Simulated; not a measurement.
**Two states of GdSiSbH**

```xyz
8
Lattice="2.1397 3.7060 0.0000 6.4191 -3.7060 0.0000 0.0000 0.0000 5.2432" Properties=species:S:1:pos:R:3 pbc="T T T"
Gd    0.0000    0.0000    0.0000
Gd    4.2794    0.0000    0.0000
H     4.2796   -2.4708    4.5925
H     2.1399    1.2352    4.5925
Si    2.1395   -1.2352    2.3883
Si    6.4188   -1.2352    2.3883
Sb    4.2796   -2.4708    2.8434
Sb    2.1399    1.2352    2.8434
```

Single point with PBE, with U_eff = 3.76 eV on Gd f (all-electron-ortho-atomic projectors). Cutoff 420 eV, PAW datasets, 4×3×4 Γ-centred k mesh, fermi-dirac filling (width 0.1 eV).

State A: Gd1 up, Gd2 down (collinear spin). State B: Gd1 up, Gd2 up (collinear spin).

**Question.** Which state is lower, and how do they differ?

**Answer.** State B is lower by 0.4 meV an atom at zero smearing; in free energy at this smearing B lies -1.1 meV an atom from A. So small a gap isn't resolved on this mesh where a state is a metal.

```json
{"state": "A", "free energy (meV/atom)": "1.1", "largest moment in a small sphere (μB)": "7.03", "net moment (μB/cell)": "0.00", "gap on mesh (eV)": "metal", "pressure (GPa)": "4.4", "largest force (eV/Å)": "2.70"}
{"state": "B", "free energy (meV/atom)": "0.0", "largest moment in a small sphere (μB)": "7.04", "net moment (μB/cell)": "15.04", "gap on mesh (eV)": "metal", "pressure (GPa)": "4.5", "largest force (eV/Å)": "2.70"}
```

Origin: a known structure type with other elements, at an estimated volume, so it need not be a known compound. Caveats: the k mesh is coarse if the cell is a metal; atoms or cell far from equilibrium.

Timing: of two timed runs behind this (inputs of 8 atoms), the shorter took 96 s of wall time and the longer 1.9 min, on one thread (processor not recorded). Launch command: `dft run input.yaml --threads 1 --pin off --max-ram 2560MiB --backend cpu --events-out ev --progress --plain --runs-dir out`. The program was a development build.
